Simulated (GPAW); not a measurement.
Crystal: TePd.

```
Pd Te
1.0
     3.63109    0.00000    0.00000
     0.00000    3.63109    0.00000
     0.00000    0.00000    3.63109
Pd Te
1 1
Cartesian
  0.0000 0.0000 0.0000
  1.8155 1.8155 1.8155
```

Measurements of this composition are mostly on another form, of space group No. 194.

Program: GPAW 26.7.0. Alike in all runs: task single point; cell as given; k mesh 5 × 5 × 5; cutoff (eV) 600; smearing gaussian 0.05 eV.

Order these runs on this cell by their pressure, lowest first.
A. level PBEsol+U; potentials or basis PAW data sets generated in the run's folder for this functional, pw; spin collinear, ferromagnetic start; U Pd d U = 3 eV; fixed moment (μB) 2.0
B. level PBE+U; potentials or basis GPAW PAW data sets (gpaw-data 1.2.1), pw; spin off; U Pd d U = 6 eV
C. level PBEsol+U; potentials or basis PAW data sets generated in the run's folder for this functional, pw; spin collinear, ferromagnetic start; U Pd d U = 6 eV

C (-13.8 GPa), B (-9.7 GPa), A (-6.2 GPa).

Caveats: the U is typed as a test and isn't derived for this compound; U without spin polarisation on a metal has little footing (some runs); the total moment is fixed, so each spin has its own Fermi level (some runs).

Wall times with 2 atoms in the input: PBE+U single point, 6.9 s; PBEsol+U single point (2 runs), 23 to 26 s each. They ran on one thread of Intel Xeon Platinum 8488C (Sapphire Rapids). This isn't a like-for-like benchmark. The hosts were shared with other jobs.
